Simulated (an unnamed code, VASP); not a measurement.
# Al2O3 (Al2O3 (0001), 6 units) in two plane-wave programs

Aim: how closely do two programs agree when they are given the same cell, functional and k mesh? Of the first pair: The structure shown is the start of the unnamed-code relaxation below; VASP solves that cell, so the two are compared at the walk's first step.

Calculated with the unnamed code; plane waves, with VASP 6.6.1 beside it; PBE.

### 1. The starting structure

The cell holds 30 atoms: 12 Al and 18 O. Its edges and angles: a = 4.759 Å, b = 4.759 Å, c = 30.505 Å, α = 90.0°, β = 90.0°, γ = 120.0°. It derives from Al2O3 (corundum Al2O3). Vacuum lies along c.

### 2. The unnamed code: relaxation, PBE

The unnamed code runs on its default PAW (the set named soft_2) files.

The two programs are compared at the cell with which this relaxation starts, whose forces are those of its first step.

Input file input.yaml:

```yaml
crystal:
  lattice:
    - [4.759, 0.0, 0.0]
    - [-2.3795, 4.1214149, 0.0]
    - [0.0, 0.0, 30.50504]
  atoms:
    - { symbol: Al, position: [0.66666667, 0.33333333, 0.2950332142] }
    - { symbol: O, position: [0.306, 0.0, 0.3225703031] }
    - { symbol: O, position: [0.0, 0.306, 0.3225703031] }
    - { symbol: O, position: [0.694, 0.694, 0.3225703031] }
    - { symbol: Al, position: [0.33333333, 0.66666667, 0.3501073921] }
    - { symbol: Al, position: [0.0, 0.0, 0.3660050929] }
    - { symbol: O, position: [0.02733333, 0.66666667, 0.3935421819] }
    - { symbol: O, position: [0.33333333, 0.36066667, 0.3935421819] }
    - { symbol: O, position: [0.63933333, 0.97266667, 0.3935421819] }
    - { symbol: Al, position: [0.66666667, 0.33333333, 0.4210792708] }
    - { symbol: Al, position: [0.33333333, 0.66666667, 0.4369769717] }
    - { symbol: O, position: [0.97266667, 0.33333333, 0.4645140606] }
    - { symbol: O, position: [0.66666667, 0.63933333, 0.4645140606] }
    - { symbol: O, position: [0.36066667, 0.02733333, 0.4645140606] }
    - { symbol: Al, position: [0.0, 0.0, 0.4920511496] }
    - { symbol: Al, position: [0.66666667, 0.33333333, 0.5079488504] }
    - { symbol: O, position: [0.694, 0.0, 0.5354859394] }
    - { symbol: O, position: [0.0, 0.694, 0.5354859394] }
    - { symbol: O, position: [0.306, 0.306, 0.5354859394] }
    - { symbol: Al, position: [0.33333333, 0.66666667, 0.5630230283] }
    - { symbol: Al, position: [0.0, 0.0, 0.5789207292] }
    - { symbol: O, position: [0.63933333, 0.66666667, 0.6064578181] }
    - { symbol: O, position: [0.33333333, 0.97266667, 0.6064578181] }
    - { symbol: O, position: [0.02733333, 0.36066667, 0.6064578181] }
    - { symbol: Al, position: [0.66666667, 0.33333333, 0.6339949071] }
    - { symbol: Al, position: [0.33333333, 0.66666667, 0.6498926079] }
    - { symbol: O, position: [0.36066667, 0.33333333, 0.6774296969] }
    - { symbol: O, position: [0.66666667, 0.02733333, 0.6774296969] }
    - { symbol: O, position: [0.97266667, 0.63933333, 0.6774296969] }
    - { symbol: Al, position: [0.0, 0.0, 0.7049667858] }
kpoints:
  mp_grid: { grid: [6, 6, 1] }
hamiltonian:
  xc: pbe
scf:
  occupations: { method: fixed }
  convergence: { dr2_threshold: 1.0e-09 }
efield:
  axis: 3
  dipole_correction: true
  ramp_position: 0.97
  ramp_width: 0.06
relax:
  f_tol: 0.003
  max_steps: 100
output:
  eigenvalues: true
  dos: { projected: true, e_range: [-7, 7] }
  write_potential: true
  write_density: true
  volumetric_format: npy
checkpoint:
  write: rel6.run
  compress: false
  write_wavefunctions: false
```

Launch:

```sh
$ dft run input.yaml --threads 4 --pin off --max-ram 6144MiB --backend cpu --events-out ev --progress --plain --runs-dir out
```

Numbers of over 12 decimals in the logs are rounded to 6 here.

What it wrote:

```text
Engine: dft, aarch64-unknown-linux-gnu
Pseudopotentials: kind: paw
Pseudopotential: Al, paw, valence charge 3, recommended cutoff 420 eV (normal), Al.paw
Pseudopotential: O, paw, valence charge 6, recommended cutoff 420 eV (normal), O.paw
Functional definition: PBE
  parameter kappa = 0.804
  parameter beta = 0.066725
  exchange = pbe_x(kappa = kappa, mu = beta*pi^2/3)
  correlation = pbe_c(beta = beta)
Crystal: 30 atoms, lattice volume = 598.320 Å³
Basis set: ecut = 420 eV, 11615 PW (Γ), exchange–correlation on 64×64×432 points (8 copies of the dense FFT grid, shifted against one another)
Bands: 102, of which v1, the nominal top of the filled ones, is band 72 counted from 1 (71 counted from 0)
Symmetry: 3 space group operations
k-points: 8 of 36 (time reversal used)
Non-local potential: Al, projectors of the file, l = 0: 2, l = 1: 2, l = 2: 1
Non-local potential: O, projectors of the file, l = 0: 2, l = 1: 2, l = 2: 1
PAW form: soft (Blöchl's): semilocal exchange-correlation on the pseudo side does not see the compensation charge
PAW one-centre angular grid: Al, 110 points (default); XC on 64 Gauss nodes
PAW one-centre angular grid: O, 110 points (default); XC on 64 Gauss nodes
Initial density: superposition of atomic densities (neutral atoms: chi_scale 0, normalization atom), corrected by the library's trained network
Initial wavefunctions: pseudopotential atomic-orbital guess
Functional: x = pbe(κ = 0.804, μ = 0.219515), c = pbe(β = 0.066725)
SCF iter   1: F=—  HF=-16700.198591 eV  |F-HF|=—  |Δ(HF+E_count)|=         —  Δρ=2.20e-3  dr2=1.92e-1  ethr=1.77e-3  p=0.000 e·Å  D=1.16e-13 V/Å  ΔV_dip=-0.00 eV  dr2_dipole=2.19e-9  V_vac-E_F(+/−)=3.75/3.75 eV  ⟨swp⟩=5.8  Hψ=3362  notcnv=0  defer=224
efield: sawtooth ramp at fractional position 0.9700 (set: `efield.ramp_position`, or a place that a band, a saddle search or an elastic batch's reference lends), width 0.0600; the density the first Hamiltonian is built on has a dipole p = 0.000 e·Å; the dipole correction subtracts the counter field D = 1.16e-13 V/Å, which shifts the + side's vacuum level by -0.00 eV against the − side's; the planar-averaged density in the ramp window peaks in size at 9.5e-6 e/Å³
preconditioner: auto → Resta (q_TF=auto, 2.152 Å⁻¹)  ε∞=2.6  [insulator: Δε(μ)=0.482 eV  Ē_g=14.471 eV  n_scr=110 (ndim 8)  ℏωp=18.2 eV  f_vac=0.511  ε∞_Penn≈2.6  vacuum switching on, ρ_ref=1.5e-2 e/Å³]
SCF iter   2: F=—  HF=-16700.161598 eV  |F-HF|=—  |Δ(HF+E_count)|=   3.70e-2  Δρ=1.83e-3  dr2=1.64e-2  ethr=1.34e-4  p=0.000 e·Å  D=9.04e-6 V/Å  ΔV_dip=-0.00 eV  dr2_dipole=1.29e-8  V_vac-E_F(+/−)=3.30/3.30 eV  ⟨swp⟩=2.2  Hψ=1120  notcnv=0  defer=224  κ⁻¹=1.0e0(r=1)
density mixer auto → broyden: gapped, with many states about μ (density of states about μ 0.53 of a free-electron gas's, 110 screened modes)
SCF iter   3: F=—  HF=-16700.162623 eV  |F-HF|=—  |Δ(HF+E_count)|=   1.03e-3  Δρ=9.35e-4  dr2=4.63e-3  ethr=1.14e-5  p=-0.000 e·Å  D=-1.19e-5 V/Å  ΔV_dip=0.00 eV  dr2_dipole=8.87e-9  V_vac-E_F(+/−)=3.26/3.26 eV  ⟨swp⟩=3.0  Hψ=1039  notcnv=0  defer=224  κ⁻¹=7.2e-2(r=2)
SCF iter   4: F=—  HF=-16700.162993 eV  |F-HF|=—  |Δ(HF+E_count)|=   3.70e-4  Δρ=4.67e-4  dr2=1.08e-3  ethr=3.21e-6  p=0.000 e·Å  D=1.89e-6 V/Å  ΔV_dip=-0.00 eV  dr2_dipole=3.26e-10  V_vac-E_F(+/−)=3.16/3.16 eV  ⟨swp⟩=2.0  Hψ=926  notcnv=0  defer=224  κ⁻¹=9.0e-3(r=3)
SCF iter   5: F=—  HF=-16700.163289 eV  |F-HF|=—  |Δ(HF+E_count)|=   2.95e-4  Δρ=9.29e-5  dr2=6.67e-5  ethr=7.47e-7  p=0.000 e·Å  D=1.43e-6 V/Å  ΔV_dip=-0.00 eV  dr2_dipole=8.26e-11  V_vac-E_F(+/−)=3.12/3.12 eV  ⟨swp⟩=2.0  Hψ=1039  notcnv=0  defer=224  κ⁻¹=8.7e-4(r=4)
SCF iter   6: F=—  HF=-16700.163310 eV  |F-HF|=—  |Δ(HF+E_count)|=   2.11e-5  Δρ=4.11e-5  dr2=8.43e-6  ethr=4.64e-8  p=-0.000 e·Å  D=-8.70e-7 V/Å  ΔV_dip=0.00 eV  dr2_dipole=7.59e-11  V_vac-E_F(+/−)=3.10/3.10 eV  ⟨swp⟩=2.1  Hψ=1086  notcnv=0  defer=224  κ⁻¹=7.5e-5(r=5)
SCF iter   7: F=—  HF=-16700.163732 eV  |F-HF|=—  |Δ(HF+E_count)|=   4.23e-4  Δρ=1.38e-5  dr2=8.73e-7  ethr=5.86e-9  p=0.000 e·Å  D=1.08e-6 V/Å  ΔV_dip=-0.00 eV  dr2_dipole=8.64e-11  V_vac-E_F(+/−)=3.10/3.10 eV  ⟨swp⟩=2.1  Hψ=1274  notcnv=0  defer=224  κ⁻¹=6.1e-6(r=6)
SCF iter   8: F=—  HF=-16700.163734 eV  |F-HF|=—  |Δ(HF+E_count)|=   1.52e-6  Δρ=4.56e-6  dr2=1.06e-7  ethr=6.06e-10  p=-0.000 e·Å  D=-1.22e-6 V/Å  ΔV_dip=0.00 eV  dr2_dipole=1.24e-10  V_vac-E_F(+/−)=3.10/3.10 eV  ⟨swp⟩=2.0  Hψ=1078  notcnv=0  defer=224  κ⁻¹=9.6e-7(r=7)
SCF iter   9: F=—  HF=-16700.163734 eV  |F-HF|=—  |Δ(HF+E_count)|=   1.70e-7  Δρ=1.66e-6  dr2=1.04e-8  ethr=7.38e-11  p=0.000 e·Å  D=1.20e-6 V/Å  ΔV_dip=-0.00 eV  dr2_dipole=1.07e-10  V_vac-E_F(+/−)=3.10/3.10 eV  ⟨swp⟩=2.0  Hψ=1041  notcnv=0  defer=224  κ⁻¹=5.0e-8(r=8)
[...]
E_paw        = -8466.492719  (= ΣΔE_a)
  E_vpaw       = -701.248863  (= ΣTr[D̂ρ^β])
  E_aug_tail   = 0.045477  (compensation charges beyond the density's cutoff)
  E_efield     = 0.000000  (sawtooth field / dipole correction)
  E_vefield    = 0.000000  (∫n·V_field dr)
  E_ewald      = 73318.450347
  E_smearing   = -0.000000  (= −TS)
  E_closure    = 0.000000  (closes the sum)
  Σ components = -16704.701000   (vs F -16704.701000, Δ=0.00e0)
--- Forces (eV/Å), atoms counted from 1 ---
  atom   1  Al     0.00000000     0.00000000     0.00057795
  atom   2  O      0.00020419     0.00035119    -0.00015764
  atom   3  O     -0.00040623     0.00000124    -0.00015764
  atom   4  O      0.00020204    -0.00035243    -0.00015764
  atom   5  Al     0.00000000     0.00000000    -0.00047442
  atom   6  Al     0.00000000    -0.00000000     0.00037742
  atom   7  O      0.00037237     0.00002986     0.00080939
  atom   8  O     -0.00021204     0.00030755     0.00080939
  atom   9  O     -0.00016033    -0.00033741     0.00080939
  atom  10  Al     0.00000000     0.00000000    -0.00037426
  atom  11  Al    -0.00000000    -0.00000000    -0.00092303
  atom  12  O     -0.00060839     0.00024639    -0.00149911
  atom  13  O      0.00009081    -0.00065007    -0.00149911
  atom  14  O      0.00051758     0.00040368    -0.00149911
  atom  15  Al     0.00000000     0.00000000     0.00027087
  atom  16  Al    -0.00000000    -0.00000000    -0.00027303
  atom  17  O      0.00060848    -0.00024664     0.00150000
  atom  18  O     -0.00009064     0.00065028     0.00150000
  atom  19  O     -0.00051784    -0.00040364     0.00150000
  atom  20  Al     0.00000000     0.00000000     0.00092180
  atom  21  Al     0.00000000     0.00000000     0.00037319
  atom  22  O     -0.00037244    -0.00002992    -0.00080879
  atom  23  O      0.00021214    -0.00030758    -0.00080879
  atom  24  O      0.00016031     0.00033751    -0.00080879
  atom  25  Al    -0.00000000     0.00000000    -0.00037764
  atom  26  Al     0.00000000    -0.00000000     0.00047392
  atom  27  O     -0.00020453    -0.00035155     0.00015793
  atom  28  O      0.00040672    -0.00000136     0.00015793
  atom  29  O     -0.00020218     0.00035290     0.00015793
  atom  30  Al    -0.00000000     0.00000000    -0.00057812
  max |Σ_I F_I| component: 7.59e-9 eV/Å
--- Band table (eV; the first three rows and the last of 8) ---
  k-point 0: bands = [... 68 lower, -0.3426, -0.3426, -0.3355, -0.3355, 4.3231, 4.3886, 5.9039, 6.1849, ... 26 higher]
  k-point 1: bands = [... 68 lower, -0.6250, -0.4722, -0.3964, -0.3595, 4.5961, 4.6251, 6.2141, 6.5447, ... 26 higher]
  k-point 2: bands = [... 68 lower, -0.6539, -0.5508, -0.5281, -0.4683, 5.1069, 5.1090, 6.9488, 7.2078, ... 26 higher]
  k-point 7: bands = [... 68 lower, -0.6384, -0.6384, -0.4801, -0.4217, 5.4659, 5.4659, 7.8154, 7.8154, ... 26 higher]
--- Relaxed structure (9 steps of the walk, 9 accepted, 0 SCFs on fresh bases) ---
  F+E_penalty+E_count = -16704.70100003 eV   max|allowed force component| = 1.500e-3 eV/Å
  atoms:
    - { symbol: Al, position: [0.666667, 0.333333, 0.315432] }
    - { symbol: O, position: [0.306592, -0.016983, 0.319858] }
    - { symbol: O, position: [0.016983, 0.323575, 0.319858] }
    - { symbol: O, position: [0.676425, 0.693408, 0.319858] }
    - { symbol: Al, position: [0.333333, 0.666667, 0.349321] }
    - { symbol: Al, position: [0, -1.271483369097727e-19, 0.357968] }
    - { symbol: O, position: [0.021510, 0.666273, 0.391457] }
    - { symbol: O, position: [0.333727, 0.355238, 0.391457] }
    - { symbol: O, position: [0.644762, 0.978490, 0.391457] }
    - { symbol: Al, position: [0.666667, 0.333333, 0.420833] }
    - { symbol: Al, position: [0.333333, 0.666667, 0.435536] }
    - { symbol: O, position: [0.974194, 0.334581, 0.464011] }
    - { symbol: O, position: [0.665419, 0.639614, 0.464011] }
    - { symbol: O, position: [0.360386, 0.025806, 0.464011] }
    - { symbol: Al, position: [0, -1.2714833690977452e-19, 0.491640] }
    - { symbol: Al, position: [0.666667, 0.333333, 0.508360] }
    - { symbol: O, position: [0.692472, -0.00124757, 0.535989] }
    - { symbol: O, position: [0.00124757, 0.693720, 0.535989] }
    - { symbol: O, position: [0.306280, 0.307528, 0.535989] }
    - { symbol: Al, position: [0.333333, 0.666667, 0.564464] }
    - { symbol: Al, position: [0, -1.2714833690977606e-19, 0.579167] }
    - { symbol: O, position: [0.645156, 0.667061, 0.608543] }
    - { symbol: O, position: [0.332939, 0.978096, 0.608543] }
    - { symbol: O, position: [0.021904, 0.354844, 0.608543] }
    - { symbol: Al, position: [0.666667, 0.333333, 0.642032] }
    - { symbol: Al, position: [0.333333, 0.666667, 0.650679] }
    - { symbol: O, position: [0.360075, 0.350317, 0.680142] }
    - { symbol: O, position: [0.649683, 0.00975828, 0.680142] }
    - { symbol: O, position: [0.990242, 0.639925, 0.680142] }
    - { symbol: Al, position: [0, -1.271483369097814e-19, 0.684568] }
```

Wall time 2.4 min (4 threads of Arm Neoverse V2, shared host); peak memory 1.5 GiB.

(Part 1 of 3 ends here.)

[Lines on the potential files, build, host, timing and source positions are cut from VASP's logs without a mark.]

[Logs are printed without paths, hosts, clocks, repeated set-up lines and the standing remarks that a program may print on its own settings, such as how far it seeks lower states.]

[Hosts, paths, dates, database ids (printed as entryN), source tags and the programs' standing remarks are cut or masked in the printed files.]

[VASP runs that did not converge can be left out without a line of their own.]
